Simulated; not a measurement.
# BAs: from a guess to a relaxed structure

The task: take a trial cell of BAs to zero force and stress.

Method: DFT PBE, scalar-relativistic, plane waves, PAW.

### Step 1. The structure to begin with

The structure is cubic, space group Pm-3m (No. 221). Conventional cell: a = 3.168 Å, b = 3.168 Å, c = 3.168 Å, α = 90.00°, β = 90.00°, γ = 90.00°. B (site symmetry m-3m) is surrounded by 8 As at 2.74 Å. Around As (site symmetry m-3m) lie 8 B at 2.74 Å.

Coordinates:

```cif
data_structure
_symmetry_space_group_name_H-M 'Pm-3m'
_symmetry_Int_Tables_number 221
_cell_length_a 3.1676
_cell_length_b 3.1676
_cell_length_c 3.1676
_cell_angle_alpha 90.000
_cell_angle_beta 90.000
_cell_angle_gamma 90.000
_cell_volume 31.78
loop_
_atom_site_label
_atom_site_type_symbol
_atom_site_symmetry_multiplicity
_atom_site_Wyckoff_symbol
_atom_site_fract_x
_atom_site_fract_y
_atom_site_fract_z
_atom_site_occupancy
B1 B 1 b 0.50000 0.50000 0.50000 1
As1 As 1 a 0.00000 0.00000 0.00000 1
```

The cell is invented: species swapped into a database cell of MgNi (Pm-3m, No. 221), with As on the Mg sites and B on the Ni sites. Its size is a rough estimate.

### Step 2. The guess as it stands, on a coarse mesh

File input.yaml:

```yaml
crystal:
  lattice:
    - [3.16757452, 0.0, 0.0]
    - [0.0, 3.16757452, 0.0]
    - [0.0, 0.0, 3.16757452]
  atoms:
    - { symbol: B, position: [0.5, 0.5, 0.5] }
    - { symbol: As, position: [0.0, 0.0, 0.0] }
basis:
  ecutwfc: 420
kpoints:
  mp_grid: { grid: [6, 6, 6] }
hamiltonian:
  xc: pbe
scf:
  occupations: { method: gaussian, width: 0.1 }
  lower_state_search: "off"
output:
  forces: true
  stress: true
  eigenvalues: true
```

On the command line:

```bash
dft run input.yaml --threads 1 --pin off --max-ram 2048MiB --backend cpu --events-out ev --progress --plain --runs-dir out
```

Output (excerpt; [...] marks lines left out):

```text
[...]
SCF converged after 6 iterations
Free energy (F): -5008.713687 eV
[...]
E sigma→0 (E₀):  -5008.712654 eV
Entropy (-TS):   -0.002065 eV (-1.033 meV/atom)
Fermi energy:    9.026730 eV
[...]
--- Forces (eV/Å), atoms counted from 1 ---
  atom   1  B      0.00000000    -0.00000000     0.00000000
  atom   2  As    -0.00000000     0.00000000     0.00000000
[...]
--- Stress (GPa, compression-positive) ---
      -14.743866       0.000000      -0.000000
       -0.000000     -14.743866       0.000000
       -0.000000       0.000000     -14.743866
  P = ⅓ Tr σ = -14.7439 GPa (-147.439 kbar)
--- Band table (eV; the first three rows and the last of 20) ---
  k-point 0: bands = ["-27.1081", "-27.1081", "-27.0870", "-27.0870", "-27.0870", "-4.6726", "7.1449", "8.5052", "8.5052", "8.5052", "14.9968", "14.9968", "16.2991", "16.2991", "16.2991", "26.4268", "26.4268"]
[...]
```

Run time: 0.55 s. Hardware: 1 thread of Intel Xeon 6975P-C (Granite Rapids), shared host; peak memory 0.3 GiB.

Read-out: pressure -14.7 GPa, largest force 0.00 eV/Å, gap on this mesh none (metal). A guess like this is first relaxed loosely on the coarse mesh.

### Step 3. Coarse relaxation

Edit input.yaml of step 2 so:

```diff
@@ -21 +21,6 @@
   eigenvalues: true
+relax:
+  adjacent_minimum: "off"
+  f_tol: 0.04
+  max_steps: 70
+  cell: { stress_tol: 0.4 }
```

On the command line:

```bash
dft run input.yaml --threads 1 --pin off --max-ram 2048MiB --backend cpu --events-out ev --progress --plain --runs-dir out
```

Output:

```text
Warning: RAYON_NUM_THREADS=1 ignored (pool sized by the plan → 1); use --threads N
Engine: dft, x86_64-unknown-linux-gnu
Pseudopotentials: kind: paw
Pseudopotential: B, paw, valence charge 3, recommended cutoff 420 eV (normal), B.paw
Pseudopotential: As, paw, valence charge 15, recommended cutoff 420 eV (normal), As.paw
Functional definition: PBE
  parameter kappa = 0.804
  parameter beta = 0.06672455060314922
  exchange = pbe_x(kappa = kappa, mu = beta*pi^2/3)
  correlation = pbe_c(beta = beta)
Crystal: 2 atoms, lattice volume = 31.782 Å³
Basis set: ecut = 420 eV, 619 PW (Γ), exchange–correlation on 48×48×48 points (8 copies of the dense FFT grid, shifted against one another)
Bands: 13, of which v1, the nominal top of the filled ones, is band 9 counted from 1 (8 counted from 0)
Symmetry: 48 space group operations
Space group: Pm-3m (ITA 221), of the structure as read, at distance tolerance 3.2e-5 Å
k-points: 20 of 216
Non-local potential: B, projectors of the file, l = 0: 2, l = 1: 2, l = 2: 1
Non-local potential: As, projectors of the file, l = 0: 2, l = 1: 2, l = 2: 3, l = 3: 1
PAW form: soft (Blöchl's): semilocal exchange-correlation on the pseudo side does not see the compensation charge
PAW one-centre angular grid: B, 110 points (default); XC on 64 Gauss nodes
PAW one-centre angular grid: As, 590 points (default); XC on 64 Gauss nodes
Initial density: superposition of atomic densities (neutral atoms: chi_scale 0, normalization atom), corrected by the library's trained network
Initial wavefunctions: pseudopotential atomic-orbital guess
Functional: x = pbe(κ = 0.804, μ = 0.2195149727645171), c = pbe(β = 0.06672455060314922)
SCF iter   1: F=—  HF=-5008.713604 eV  |F-HF|=—  |Δ(HF+E_count)|=         —  Δρ=1.26e-3  dr2=4.21e-4  ethr=1.77e-3  ⟨swp⟩=5.0  Hψ=2938  notcnv=0  defer=13
automatic band count: the SCF goes on with 17 bands, as 13 were too few: the levels above may hold too much charge
preconditioner: auto → none  [insulator: Δε(μ)=0.244 eV  Ē_g=13.687 eV  σ=0.100 eV  W_gap=0.89  n_scr=6 (ndim 8)  ℏωp=18.6 eV  f_vac=0.000  D(μ)=0.41/eV (n_scr^D=0)  ε∞_Penn≈2.9]
SCF iter   2: F=—  HF=-5008.713595 eV  |F-HF|=—  |Δ(HF+E_count)|=   8.79e-6  Δρ=4.86e-4  dr2=2.96e-5  ethr=2.34e-6  ⟨swp⟩=1.9  Hψ=559  notcnv=0  defer=19
SCF iter   3: F=—  HF=-5008.713674 eV  |F-HF|=—  |Δ(HF+E_count)|=   7.91e-5  Δρ=1.76e-4  dr2=4.09e-6  ethr=1.65e-7  ⟨swp⟩=2.5  Hψ=461  notcnv=0  defer=19
SCF iter   4: F=—  HF=-5008.713686 eV  |F-HF|=—  |Δ(HF+E_count)|=   1.19e-5  Δρ=3.18e-5  dr2=1.17e-7  ethr=2.27e-8  ⟨swp⟩=2.1  Hψ=377  notcnv=0  defer=19
iter 5 did not close the SCF: its close was put off for the readings that it lacked (scf_convergence_deferred on its scf_iter line)
SCF iter   5: F=-5008.713687 eV  HF=-5008.713687 eV  |F-HF|=1.72e-9  |Δ(HF+E_count)|=   3.83e-7  Δρ=2.64e-6  dr2=1.59e-9  ethr=6.52e-10  ⟨swp⟩=2.0  Hψ=367  notcnv=0  defer=19
SCF iter   6: F=-5008.713687 eV  HF=-5008.713687 eV  |F-HF|=1.82e-11  |Δ(HF+E_count)|=   2.01e-9  Δρ=1.92e-7  dr2=1.63e-11  ethr=8.82e-12  ⟨swp⟩=4.4  Hψ=1222  notcnv=0
SCF 1 converged in 6 iterations: F = -5008.713687 eV  dr2 = 1.63e-11
relax step   1: F+E_penalty+E_count = -5008.71368679 eV  Δ(F+E_penalty+E_count) = +0.000e0 eV  max|allowed force component| = 7.396e-32 eV/Å  Δτ_max = 0.0000 Å  P = -14.744 GPa  Ω = 31.782 Å³  (6 SCF iters, dr2 threshold 1.00e-7 eV, accepted)
Crystal: 2 atoms, lattice volume = 27.357 Å³
Basis set: ecut = 420 eV, 515 PW (Γ), exchange–correlation on 48×48×48 points (8 copies of the dense FFT grid, shifted against one another)
Bands: 17, of which v1, the nominal top of the filled ones, is band 9 counted from 1 (8 counted from 0)
Initial density: handed on by an earlier stage of this run
Initial wavefunctions: those handed on with the density
iter 1 solved again at ethr=1.17e-4 eV; its pass at ethr=3.10e-3 eV (dr2=2.11e-2 eV) is discarded
SCF iter   1: F=—  HF=-5009.028582 eV  |F-HF|=—  |Δ(HF+E_count)|=         —  Δρ=6.77e-3  dr2=2.11e-2  ethr=1.17e-4  ⟨swp⟩=1.1  Hψ=2198  notcnv=0
preconditioner: auto → none  [metal: Δε(μ)=0.048 eV  Ē_g=14.903 eV  σ=0.100 eV  W_gap=0.25  n_scr=6 (ndim 8)  ℏωp=20.1 eV  f_vac=0.000  D(μ)=1.56/eV (n_scr^D=18)]
SCF iter   2: F=—  HF=-5009.023752 eV  |F-HF|=—  |Δ(HF+E_count)|=   4.83e-3  Δρ=3.02e-3  dr2=4.13e-3  ethr=1.17e-4  ⟨swp⟩=1.2  Hψ=350  notcnv=0
SCF iter   3: F=—  HF=-5009.022652 eV  |F-HF|=—  |Δ(HF+E_count)|=   1.10e-3  Δρ=2.02e-4  dr2=4.64e-6  ethr=2.29e-5  ⟨swp⟩=1.4  Hψ=354  notcnv=0
SCF iter   4: F=—  HF=-5009.022658 eV  |F-HF|=—  |Δ(HF+E_count)|=   5.73e-6  Δρ=5.95e-5  dr2=4.43e-7  ethr=2.58e-8  ⟨swp⟩=2.0  Hψ=526  notcnv=0
iter 5 did not close the SCF: its close was put off for the readings that it lacked (scf_convergence_deferred on its scf_iter line)
SCF iter   5: F=-5009.022658 eV  HF=-5009.022658 eV  |F-HF|=3.80e-8  |Δ(HF+E_count)|=   1.77e-7  Δρ=2.04e-5  dr2=5.03e-8  ethr=2.46e-9  ⟨swp⟩=2.0  Hψ=520  notcnv=0
SCF iter   6: F=-5009.022658 eV  HF=-5009.022658 eV  |F-HF|=1.48e-9  |Δ(HF+E_count)|=   2.58e-8  Δρ=3.59e-6  dr2=1.72e-9  ethr=2.79e-10  ⟨swp⟩=1.9  Hψ=1019  notcnv=0
SCF 2 converged in 6 iterations: F = -5009.022658 eV  dr2 = 1.72e-9
relax step   2: F+E_penalty+E_count = -5009.02265834 eV  Δ(F+E_penalty+E_count) = -3.090e-1 eV  max|allowed force component| = 1.479e-31 eV/Å  Δτ_max = 0.0000 Å  P = -6.312 GPa  Ω = 27.357 Å³  energy of the carried Pulay correction = +1.746e-3 eV  (6 SCF iters, dr2 threshold 2.00e-7 eV, accepted)
Crystal: 2 atoms, lattice volume = 24.782 Å³
Basis set: ecut = 420 eV, 461 PW (Γ), exchange–correlation on 48×48×48 points (8 copies of the dense FFT grid, shifted against one another)
iter 1 solved again at ethr=6.00e-5 eV; its pass at ethr=3.10e-3 eV (dr2=1.08e-2 eV) is discarded
SCF iter   1: F=—  HF=-5009.056481 eV  |F-HF|=—  |Δ(HF+E_count)|=         —  Δρ=5.29e-3  dr2=1.08e-2  ethr=6.00e-5  ⟨swp⟩=1.4  Hψ=2250  notcnv=0
preconditioner: auto → none  [metal: Δε(μ)=0.105 eV  Ē_g=15.813 eV  σ=0.100 eV  W_gap=0.45  n_scr=6 (ndim 8)  ℏωp=21.1 eV  f_vac=0.000  D(μ)=1.30/eV (n_scr^D=18)]
SCF iter   2: F=—  HF=-5009.053935 eV  |F-HF|=—  |Δ(HF+E_count)|=   2.55e-3  Δρ=2.29e-3  dr2=1.97e-3  ethr=6.00e-5  ⟨swp⟩=1.1  Hψ=343  notcnv=0
SCF iter   3: F=—  HF=-5009.053416 eV  |F-HF|=—  |Δ(HF+E_count)|=   5.19e-4  Δρ=1.68e-4  dr2=3.18e-6  ethr=1.10e-5  ⟨swp⟩=1.3  Hψ=346  notcnv=0
SCF iter   4: F=—  HF=-5009.053421 eV  |F-HF|=—  |Δ(HF+E_count)|=   4.59e-6  Δρ=4.96e-5  dr2=2.63e-7  ethr=1.76e-8  ⟨swp⟩=2.0  Hψ=523  notcnv=0
iter 5 did not close the SCF: its close was put off for the readings that it lacked (scf_convergence_deferred on its scf_iter line)
SCF iter   5: F=-5009.053421 eV  HF=-5009.053421 eV  |F-HF|=2.38e-9  |Δ(HF+E_count)|=   6.21e-8  Δρ=4.30e-6  dr2=1.46e-9  ethr=1.46e-9  ⟨swp⟩=2.0  Hψ=524  notcnv=0
SCF iter   6: F=-5009.053421 eV  HF=-5009.053421 eV  |F-HF|=8.19e-11  |Δ(HF+E_count)|=   2.61e-9  Δρ=7.34e-7  dr2=3.98e-11  ethr=8.12e-12  ⟨swp⟩=1.4  Hψ=886  notcnv=0
SCF 3 converged in 6 iterations: F = -5009.053421 eV  dr2 = 3.98e-11
relax step   3: F+E_penalty+E_count = -5009.05342076 eV  Δ(F+E_penalty+E_count) = -3.076e-2 eV  max|allowed force component| = 1.068e-31 eV/Å  Δτ_max = 0.0000 Å  P = +3.630 GPa  Ω = 24.782 Å³  energy of the carried Pulay correction = +2.888e-3 eV  (6 SCF iters, dr2 threshold 2.00e-7 eV, accepted)
Crystal: 2 atoms, lattice volume = 25.664 Å³
Basis set: ecut = 420 eV, 485 PW (Γ), exchange–correlation on 48×48×48 points (8 copies of the dense FFT grid, shifted against one another)
iter 1 solved again at ethr=9.60e-6 eV; its pass at ethr=3.10e-3 eV (dr2=1.73e-3 eV) is discarded
SCF iter   1: F=—  HF=-5009.061781 eV  |F-HF|=—  |Δ(HF+E_count)|=         —  Δρ=2.05e-3  dr2=1.73e-3  ethr=9.60e-6  ⟨swp⟩=1.2  Hψ=1968  notcnv=0
preconditioner: auto → none  [metal: Δε(μ)=0.064 eV  Ē_g=15.502 eV  σ=0.100 eV  W_gap=0.34  n_scr=6 (ndim 8)  ℏωp=20.7 eV  f_vac=0.000  D(μ)=1.35/eV (n_scr^D=18)]
SCF iter   2: F=—  HF=-5009.061381 eV  |F-HF|=—  |Δ(HF+E_count)|=   4.00e-4  Δρ=8.93e-4  dr2=3.21e-4  ethr=9.60e-6  ⟨swp⟩=1.0  Hψ=340  notcnv=0
SCF iter   3: F=—  HF=-5009.061297 eV  |F-HF|=—  |Δ(HF+E_count)|=   8.38e-5  Δρ=6.47e-5  dr2=5.10e-7  ethr=1.78e-6  ⟨swp⟩=1.1  Hψ=342  notcnv=0
SCF iter   4: F=—  HF=-5009.061300 eV  |F-HF|=—  |Δ(HF+E_count)|=   3.02e-6  Δρ=2.05e-5  dr2=4.44e-8  ethr=2.83e-9  ⟨swp⟩=2.0  Hψ=525  notcnv=0
iter 5 did not close the SCF: its close was put off for the readings that it lacked (scf_convergence_deferred on its scf_iter line)
SCF iter   5: F=-5009.061300 eV  HF=-5009.061300 eV  |F-HF|=3.57e-10  |Δ(HF+E_count)|=   2.31e-8  Δρ=1.63e-6  dr2=2.75e-10  ethr=2.46e-10  ⟨swp⟩=2.0  Hψ=524  notcnv=0
SCF iter   6: F=-5009.061300 eV  HF=-5009.061300 eV  |F-HF|=1.73e-11  |Δ(HF+E_count)|=  3.55e-10  Δρ=3.23e-7  dr2=8.68e-12  ethr=1.53e-12  ⟨swp⟩=1.0  Hψ=846  notcnv=0
SCF 4 converged in 6 iterations: F = -5009.061300 eV  dr2 = 8.68e-12
relax step   4: F+E_penalty+E_count = -5009.06129987 eV  Δ(F+E_penalty+E_count) = -7.879e-3 eV  max|allowed force component| = 2.383e-31 eV/Å  Δτ_max = 0.0000 Å  P = -0.481 GPa  Ω = 25.664 Å³  energy of the carried Pulay correction = +2.485e-3 eV  (6 SCF iters, dr2 threshold 2.00e-7 eV, accepted)
Crystal: 2 atoms, lattice volume = 25.552 Å³
iter 1 solved again at ethr=1.36e-7 eV; its pass at ethr=3.10e-3 eV (dr2=2.44e-5 eV) is discarded
SCF iter   1: F=—  HF=-5009.061525 eV  |F-HF|=—  |Δ(HF+E_count)|=         —  Δρ=2.46e-4  dr2=2.47e-5  ethr=1.36e-7  ⟨swp⟩=1.9  Hψ=1788  notcnv=0
preconditioner: auto → none  [metal: Δε(μ)=0.042 eV  Ē_g=15.539 eV  σ=0.100 eV  W_gap=0.23  n_scr=6 (ndim 8)  ℏωp=20.8 eV  f_vac=0.000  D(μ)=1.40/eV (n_scr^D=18)]
SCF iter   2: F=—  HF=-5009.061523 eV  |F-HF|=—  |Δ(HF+E_count)|=   2.65e-6  Δρ=1.07e-4  dr2=4.59e-6  ethr=1.36e-7  ⟨swp⟩=1.0  Hψ=340  notcnv=0
iter 3 did not close the SCF: its close was put off for the readings that it lacked (scf_convergence_deferred on its scf_iter line)
SCF iter   3: F=-5009.061522 eV  HF=-5009.061522 eV  |F-HF|=5.24e-9  |Δ(HF+E_count)|=   1.19e-6  Δρ=7.98e-6  dr2=8.06e-9  ethr=2.55e-8  ⟨swp⟩=1.1  Hψ=343  notcnv=0
iter 4 did not close the SCF: its close was put off for the readings that it lacked (scf_convergence_deferred on its scf_iter line)
SCF iter   4: F=-5009.061522 eV  HF=-5009.061522 eV  |F-HF|=3.64e-12  |Δ(HF+E_count)|=   1.01e-9  Δρ=2.73e-6  dr2=7.43e-10  ethr=4.48e-11  ⟨swp⟩=2.0  Hψ=525  notcnv=0
iter 5 did not close the SCF: its close was put off for the readings that it lacked (scf_convergence_deferred on its scf_iter line)
SCF iter   5: F=-5009.061522 eV  HF=-5009.061522 eV  |F-HF|=1.91e-11  |Δ(HF+E_count)|=  5.06e-10  Δρ=1.13e-6  dr2=1.29e-10  ethr=4.13e-12  ⟨swp⟩=2.9  Hψ=547  notcnv=0
SCF iter   6: F=-5009.061522 eV  HF=-5009.061522 eV  |F-HF|=9.09e-13  |Δ(HF+E_count)|=  8.82e-11  Δρ=2.41e-7  dr2=5.84e-12  ethr=1.00e-12  ⟨swp⟩=1.0  Hψ=934  notcnv=0
SCF 5 converged in 6 iterations: F = -5009.061522 eV  dr2 = 5.84e-12
relax step   5: F+E_penalty+E_count = -5009.06152157 eV  Δ(F+E_penalty+E_count) = -2.217e-4 eV  max|allowed force component| = 2.630e-31 eV/Å  Δτ_max = 0.0000 Å  P = -0.006 GPa  Ω = 25.552 Å³  energy of the carried Pulay correction = +2.536e-3 eV  (6 SCF iters, dr2 threshold 2.00e-7 eV, accepted)
Basis set: ecut = 420 eV, 485 PW (Γ), exchange–correlation on 40×40×40 points (8 copies of the dense FFT grid, shifted against one another)
Initial wavefunctions: pseudopotential atomic-orbital guess (no wavefunctions were taken with the density)
iter 1 solved again at ethr=3.28e-8 eV; its pass at ethr=3.10e-3 eV (dr2=5.90e-6 eV) is discarded
SCF iter   1: F=—  HF=-5009.059877 eV  |F-HF|=—  |Δ(HF+E_count)|=         —  Δρ=1.68e-4  dr2=1.01e-6  ethr=3.28e-8  ⟨swp⟩=2.9  Hψ=2423  notcnv=0
preconditioner: auto → none  [metal: Δε(μ)=0.045 eV  Ē_g=15.539 eV  σ=0.100 eV  W_gap=0.25  n_scr=6 (ndim 8)  ℏωp=20.8 eV  f_vac=0.000  D(μ)=1.39/eV (n_scr^D=18)]
SCF iter   2: F=—  HF=-5009.059886 eV  |F-HF|=—  |Δ(HF+E_count)|=   8.99e-6  Δρ=9.25e-5  dr2=4.24e-7  ethr=5.59e-9  ⟨swp⟩=2.0  Hψ=524  notcnv=0
SCF iter   3: F=—  HF=-5009.059887 eV  |F-HF|=—  |Δ(HF+E_count)|=   1.50e-6  Δρ=2.87e-5  dr2=3.32e-8  ethr=2.36e-9  ⟨swp⟩=2.0  Hψ=414  notcnv=0
iter 4 did not close the SCF: its close was put off for the readings that it lacked (scf_convergence_deferred on its scf_iter line)
SCF iter   4: F=-5009.059887 eV  HF=-5009.059887 eV  |F-HF|=7.83e-10  |Δ(HF+E_count)|=   1.69e-7  Δρ=2.89e-6  dr2=8.17e-10  ethr=1.84e-10  ⟨swp⟩=2.6  Hψ=513  notcnv=0
iter 5 did not close the SCF: its close was put off for the readings that it lacked (scf_convergence_deferred on its scf_iter line)
SCF iter   5: F=-5009.059887 eV  HF=-5009.059887 eV  |F-HF|=0.00e0  |Δ(HF+E_count)|=  9.35e-10  Δρ=8.02e-8  dr2=4.72e-13  ethr=4.54e-12  ⟨swp⟩=2.2  Hψ=436  notcnv=0
SCF iter   6: F=-5009.059887 eV  HF=-5009.059887 eV  |F-HF|=9.09e-13  |Δ(HF+E_count)|=    0.00e0  Δρ=1.16e-8  dr2=1.32e-14  ethr=1.00e-12  ⟨swp⟩=1.8  Hψ=789  notcnv=0
SCF 6 converged in 6 iterations: F = -5009.059887 eV  dr2 = 1.32e-14
relax step   6: F+E_penalty+E_count = -5009.05988725 eV  Δ(F+E_penalty+E_count) = +1.634e-3 eV  max|allowed force component| = 2.630e-31 eV/Å  Δτ_max = 0.0000 Å  P = -0.050 GPa  Ω = 25.552 Å³  stress off target by 4.98e-2 GPa  SCF on the basis re-selected at this cell (its energy is not comparable with the rows above)  (6 SCF iters)
basis re-selected at this cell: Δ(F+E_penalty+E_count) = +1.634e-3 eV, ΔP = -0.044 GPa vs the last step (what re-selecting the basis moved, of the pressure what is left beyond the Pulay correction that the steps carried, after the strain that the cell walked since its last selection, with what the two solves' SCF thresholds leave and, on support functions, any second-order correction that the steps lacked; it is no measure of the basis error at this ecutwfc). The dense FFT grid was sized anew with the basis: this SCF ran on 20×20×20 points, the steps before it on 24×24×24, so part of this shift can come from that change (see relax.cell in the input reference). This SCF's stress stands 4.98e-2 GPa from its target on what of the cell is left free (relax.cell.stress_tol is 4.00e-1 GPa) and its largest allowed force component is 2.63e-31 eV/Å (relax.f_tol is 4.00e-2 eV/Å): within both
SCF converged after 6 iterations
Free energy (F): -5009.059887 eV
Harris-Foulkes:  -5009.059887 eV  (|F-HF|=9.09e-13)
Internal energy: -5009.052931 eV  (E = F + TS)
E sigma→0 (E₀):  -5009.056409 eV
Entropy (-TS):   -0.006956 eV (-3.478 meV/atom)
Fermi energy:    12.463377 eV
--- Per-component energies (eV) ---
  E_band       = -186.720489
  E_kinetic    = 142.715745
  E_local      = -1558.375005  (includes V_loc(G=0)·N_el)
  E_nonlocal   = -656.504893
  E_hartree    = 885.100800
  E_xc         = -109.766394
  E_vxc        = -115.359099  (∫ρ·V_xc dr)
  E_paw        = -1912.859034  (= ΣΔE_a)
  E_vpaw       = 230.601159  (= ΣTr[D̂ρ^β])
  E_aug_tail   = 0.000006  (compensation charges beyond the density's cutoff)
  E_ewald      = -1799.364158
  E_smearing   = -0.006956  (= −TS)
  E_closure    = 0.000000  (closes the sum)
  Σ components = -5009.059887   (vs F -5009.059887, Δ=0.00e0)
--- Forces (eV/Å), atoms counted from 1 ---
  atom   1  B     -0.00000000     0.00000000     0.00000000
  atom   2  As     0.00000000     0.00000000     0.00000000
  max |Σ_I F_I| component: 5.26e-31 eV/Å
--- Stress (GPa, compression-positive) ---
       -0.049763      -0.000000       0.000000
        0.000000      -0.049763      -0.000000
        0.000000      -0.000000      -0.049763
  P = ⅓ Tr σ = -0.0498 GPa (-0.498 kbar)
--- Band table (eV; the first three rows and the last of 20) ---
  k-point 0: bands = ["-23.8230", "-23.8230", "-23.7759", "-23.7759", "-23.7759", "-3.2318", "11.5688", "11.5688", "11.5688", "12.0477", "18.1029", "18.1029", "21.5926", "21.5926", "21.5926", "31.6983", "31.6983"]
  k-point 1: bands = ["-23.8226", "-23.8130", "-23.7789", "-23.7789", "-23.7757", "-2.7991", "8.2018", "12.0142", "12.0142", "13.4982", "18.5519", "20.0823", "20.5137", "20.5137", "21.6218", "29.8608", "30.7118"]
  k-point 2: bands = ["-23.8218", "-23.7929", "-23.7849", "-23.7849", "-23.7751", "-1.5610", "4.5454", "13.3221", "13.3221", "14.6156", "18.0327", "18.0327", "18.3861", "19.8732", "25.7393", "26.9215", "30.9112"]
  k-point 19: bands = ["-23.8009", "-23.8009", "-23.8009", "-23.7597", "-23.7597", "5.0537", "9.3873", "9.3873", "9.3873", "9.8027", "10.4763", "10.4763", "10.4763", "31.9476", "31.9476", "31.9476", "40.4843"]
--- Relaxed structure (5 steps of the walk, 5 accepted, 1 SCFs on fresh bases) ---
  F+E_penalty+E_count = -5009.05988725 eV   max|allowed force component| = 2.630e-31 eV/Å   (the final SCF, on the basis selected at the relaxed cell)
  cell:  # Å, volume = 25.5518 Å³
    - [2.9453753413420634, -3.643217478132521e-33, 4.12469996422933e-33]
    - [-3.1296361596292576e-33, 2.945375341342064, -1.2839532962581572e-34]
    - [1.0432120532097528e-33, -1.2839532962581572e-34, 2.9453753413420634]
  atoms:
    - { symbol: B, position: [0.5, 0.5000000000000001, 0.5] }
    - { symbol: As, position: [-2.1139649085041175e-38, -3.16674006047247e-36, -1.485068736366229e-49] }
```

It took 2.7 s on 1 thread of Intel Xeon 6975P-C (Granite Rapids), shared host; peak memory 0.32 GiB.

The steps of the relaxation:

```csv
step,energy from step 1 (eV/cell),largest force component (eV/Å),pressure (GPa),volume (Å³)
1,0.0000,0.0000,-14.74,31.78
2,-0.3090,0.0000,-6.31,27.36
3,-0.3397,0.0000,3.63,24.78
4,-0.3476,0.0000,-0.48,25.66
5,-0.3478,0.0000,-0.01,25.55
6,-0.3462,0.0000,-0.05,25.55
```

Step 1 is the start. Step 6 repeats the geometry before it on a plane-wave basis chosen anew for that cell, so its energy need not be comparable with the rows above.

|  | before | after | change |
| --- | --- | --- | --- |
| a (Å) | 3.168 | 2.945 | -7.0 % |
| b (Å) | 3.168 | 2.945 | -7.0 % |
| c (Å) | 3.168 | 2.945 | -7.0 % |
| volume (Å³/atom) | 15.89 | 12.78 | -19.6 % |
| shortest distance (Å) | 2.743 | 2.551 | -7.0 % |
| space group (0.01 Å) | Pm-3m | Pm-3m | same |

Forces and stress were held to the start's 48 operations: a distortion of lower symmetry was not tested.

(Part 1 of 2 ends here.)
